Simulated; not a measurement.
Li3Bi: levels along high-symmetry lines

```
Bi Li
1.0
     0.00000    3.36370    3.36370
     3.36370    0.00000    3.36370
     3.36370    3.36370    0.00000
Bi Li
1 3
Direct
  0.00000 0.00000 0.00000
  0.50000 0.50000 0.50000
  0.25000 0.25000 0.25000
  0.75000 0.75000 0.75000
```

Atoms are numbered in the order listed.

The structure comes from a relaxation in the same program, started in the D03 type, and has space group Fm-3m. Whether it is a known phase or the ground state wasn't checked.

No spin–orbit coupling, which matters for the heavy atoms here.

Level of theory: DFT, PBE, all-electron LAPW, scalar-relativistic.

Numerical set-up: a Γ-centred 11×11×11 k mesh, Fermi–Dirac smearing of 0.08 eV, basis error target 1 meV/atom, no spin polarisation.

Points in fractions of the reciprocal vectors of this cell: Γ (0, 0, 0), X (0.5, 0, 0.5), U (0.625, 0.25, 0.625), K (0.375, 0.375, 0.75), L (0.5, 0.5, 0.5), W (0.5, 0.25, 0.75). The path joins them by straight lines in the order Γ–X–U–K–Γ–L–W–X; legs that retrace an earlier one aren't tabulated. Energies are in eV from the top of the valence band.

Question: Metal or insulator at this level of theory?

Answer: An insulator or semiconductor: gap 0.38 eV, indirect from the line K (0.375, 0.375, 0.75)–Γ to X (0.5, 0, 0.5) (so small a gap may close at points that the mesh and path miss).

Question: Tabulate bands 19 to 26, counted from the lowest band of the run, along the path.

Answer: 
| k (1/Å) | point | band 19 | band 20 | band 21 | band 22 | band 23 | band 24 | band 25 | band 26 |
| --- | --- | --- | --- | --- | --- | --- | --- | --- | --- |
| 0.00 | Γ | -21.87 | -10.67 | -0.01 | -0.01 | -0.01 | 0.93 | 2.92 | 2.92 |
| 0.23 |  | -21.87 | -10.59 | -1.03 | -0.55 | -0.55 | 2.10 | 2.91 | 3.35 |
| 0.47 |  | -21.86 | -10.38 | -2.18 | -1.38 | -1.38 | 1.57 | 2.88 | 4.34 |
| 0.70 |  | -21.86 | -10.15 | -3.03 | -1.95 | -1.95 | 0.67 | 2.86 | 5.75 |
| 0.93 | X | -21.86 | -10.04 | -3.36 | -2.15 | -2.15 | 0.38 | 2.85 | 6.62 |
| 1.02 |  | -21.86 | -10.04 | -3.35 | -2.24 | -2.13 | 0.47 | 2.93 | 6.47 |
| 1.10 |  | -21.86 | -10.04 | -3.29 | -2.45 | -2.06 | 0.68 | 3.15 | 6.08 |
| 1.18 |  | -21.86 | -10.04 | -3.21 | -2.71 | -1.94 | 0.94 | 3.54 | 5.58 |
| 1.26 | U | -21.86 | -10.05 | -3.09 | -2.94 | -1.78 | 1.17 | 4.07 | 5.06 |
| 1.41 |  | -21.86 | -10.06 | -3.14 | -2.82 | -1.88 | 1.59 | 3.87 | 4.55 |
| 1.55 |  | -21.86 | -10.06 | -3.19 | -2.65 | -2.06 | 2.23 | 3.01 | 5.00 |
| 1.69 |  | -21.86 | -10.06 | -3.14 | -2.82 | -1.88 | 1.59 | 3.87 | 4.55 |
| 1.84 | K | -21.86 | -10.05 | -3.09 | -2.94 | -1.78 | 1.17 | 4.07 | 5.06 |
| 2.08 |  | -21.87 | -10.15 | -3.23 | -2.52 | -1.08 | 1.67 | 3.68 | 4.08 |
| 2.33 |  | -21.87 | -10.37 | -2.69 | -1.66 | -0.31 | 1.93 | 3.01 | 3.56 |
| 2.58 |  | -21.87 | -10.58 | -1.39 | -0.63 | 0.00 | 1.71 | 3.13 | 3.52 |
| 2.83 | Γ | -21.87 | -10.67 | -0.01 | -0.01 | -0.01 | 0.93 | 2.92 | 2.92 |
| 3.03 |  | -21.87 | -10.61 | -1.19 | -0.15 | -0.15 | 1.50 | 3.14 | 3.14 |
| 3.23 |  | -21.87 | -10.46 | -2.55 | -0.40 | -0.40 | 1.62 | 2.84 | 2.84 |
| 3.43 |  | -21.87 | -10.29 | -3.49 | -0.59 | -0.59 | 1.59 | 2.33 | 2.33 |
| 3.64 | L | -21.87 | -10.21 | -3.83 | -0.66 | -0.66 | 1.57 | 2.14 | 2.14 |
| 3.80 |  | -21.87 | -10.19 | -3.75 | -1.22 | -0.90 | 1.85 | 2.28 | 2.72 |
| 3.97 |  | -21.87 | -10.13 | -3.54 | -2.06 | -1.44 | 2.05 | 2.62 | 4.23 |
| 4.13 |  | -21.86 | -10.06 | -3.19 | -2.65 | -2.06 | 2.23 | 3.01 | 5.00 |
| 4.30 | W | -21.86 | -10.04 | -2.86 | -2.86 | -2.49 | 2.32 | 3.23 | 4.79 |
| 4.41 |  | -21.86 | -10.04 | -3.07 | -2.62 | -2.45 | 1.76 | 3.92 | 4.02 |
| 4.53 |  | -21.86 | -10.04 | -3.23 | -2.39 | -2.34 | 1.06 | 3.40 | 4.99 |
| 4.65 |  | -21.86 | -10.04 | -3.33 | -2.22 | -2.21 | 0.56 | 3.00 | 6.06 |
| 4.76 | X | -21.86 | -10.04 | -3.36 | -2.15 | -2.15 | 0.38 | 2.85 | 6.62 |

Kohn–Sham gaps of semilocal functionals usually fall short of measured ones.

Time and hardware: the run behind this (4 atoms in its input) needed 16 s of wall time on one thread (processor not recorded). The program was a development build.
